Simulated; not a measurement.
The cell is AlN (rocksalt); cell and atoms were relaxed with r2SCAN. The symmetry is Fm-3m (No. 225, cubic); a = 4.038 Å in the conventional setting, 8.23 Å³ an atom. Around Al lie 6 N at 2.02 Å; around N lie 6 Al at 2.02 Å.

```
Al N
1.0
     0.00000    2.01887    2.01887
     2.01887    0.00000    2.01887
     2.01887    2.01887    0.00000
Al N
1 1
Direct
  0.00000 0.00000 0.00000
  0.50000 0.50000 0.50000
```

4 runs of a PAW code on this cell differ in the functional (and in the settings that go with it). Levels are in eV from each run's valence top; v1 is the last filled band, c1 the first empty one.

Run A, mean stress 0.0 GPa (compression positive):
```
point     v2     v1    c1     c2
    Γ   0.00   0.00  6.53  12.93
    X  -2.90  -2.90  5.52   6.01
    U  -5.55  -2.39  6.74  10.19
    L  -1.15  -1.15  6.94  11.97
    W  -5.84  -3.95  9.09  11.70
```

Run B, mean stress +0.1 GPa (compression positive):
```
point     v2     v1     c1     c2
    Γ   0.00   0.00   7.50  13.92
    X  -3.01  -3.01   6.35   6.83
    U  -5.83  -2.47   7.58  11.15
    L  -1.17  -1.17   7.84  12.93
    W  -6.12  -4.15  10.04  12.66
```

Run C, mean stress -2.0 GPa (compression positive):
```
point     v2     v1    c1     c2
    Γ   0.00   0.00  7.32  13.74
    X  -2.99  -2.99  6.27   6.70
    U  -5.72  -2.47  7.48  11.02
    L  -1.19  -1.19  7.68  12.79
    W  -6.02  -4.06  9.92  12.54
```

Run D, mean stress -5.0 GPa (compression positive):
```
point     v2     v1     c1     c2
    Γ   0.00   0.00   8.52  14.95
    X  -3.12  -3.12   7.40   7.75
    U  -5.96  -2.57   8.61  12.27
    L  -1.24  -1.24   8.81  14.04
    W  -6.29  -4.23  11.17  13.82
```

Task: Match the runs to r2SCAN, r2SCANh, DDH-PBE0, r2SCAN0.

Result: A is r2SCAN, B is DDH-PBE0, C is r2SCANh, D is r2SCAN0. In order of the gap: r2SCAN 5.52, r2SCANh 6.27, DDH-PBE0 6.35, r2SCAN0 7.40 eV.

Spin-unpolarised throughout. Whether this structure exists isn't addressed.

The stress of a hybrid is loosely converged in these runs.

The meshes of the hybrids are coarse, so their gaps aren't converged to the digits shown.

Timing: 8 timed runs behind this (inputs of 2 atoms) needed 1.1 to 59 s of wall time each (median 12 s), on 2 threads of Arm Neoverse N1. Among them: PBE band structure, 1.1 s; r2SCAN single point, 2.2 s; PBE relaxation, 5.1 s; r2SCAN relaxation, 6.8 s; r2SCANh single point, 56 s; r2SCAN0 single point, 59 s. Launch command: `dft run input.yaml --threads 2 --pin off --max-ram 2211MiB --backend cpu --events-out ev --progress --plain --runs-dir out`. The times give a sense of scale, and aren't a controlled comparison. The hosts were shared, so the times are rough. The program was a development build.
